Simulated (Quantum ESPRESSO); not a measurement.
Runs of Quantum ESPRESSO 7.5 on CrBr2. Symmetry: P-3m1, No. 164, trigonal system. Conventional cell: a = 3.935 Å, b = 3.935 Å, c = 6.347 Å, α = 90.00°, β = 90.00°, γ = 120.00°. Cr (site symmetry -3m) has 6 Br at 2.78 Å as nearest neighbours. Around Br (site symmetry 3m) lie 3 Cr at 2.78 Å. Measurements of this composition are mostly on another form, of space group No. 12.

```tsv
start of the occupations	iterations with occupations held	nosym	SCF threshold	diagonalization	other keys	gap on the mesh (eV)	largest force (eV/Å)
crystal_field	5	yes	7.5e-07 Ry	-	-	2.56	1.40
random4	-	yes	7.5e-07 Ry	paro	diagonalization = paro	2.44	1.12
random2	5	yes	7.5e-07 Ry	-	-	2.44	1.12
atomic	-	-	1.2e-07 Ry	-	-	2.56	(a)
```

Alike in all rows: task single point; level PBEsol+U; potentials or basis GBRV 1.5 PBEsol; no spin polarisation; Cr d U = 4 eV; cell as given; k mesh 5 × 5 × 3; cutoff (eV) 612; smearing gaussian 0.05 eV.

**Question.** Estimate the missing entries.

**Answer.** (a) 1.39.

Caveats: an odd mesh through Γ misses points on the zone boundary, where band edges often lie; forces of over 1 eV/Å show positions far from the minimum, so gaps and moduli don't describe the material at rest.

A k mesh can miss the band edges, and the runs leave out spin-orbit coupling on Br.

Cost: 4 timed runs behind this (PBEsol+U single point; inputs of 3 atoms) took 26 s to 8 min of wall time each, on one thread of Arm Neoverse V1 or Intel Xeon Platinum 8375C (Ice Lake). The hosts were shared, so the times are rough.
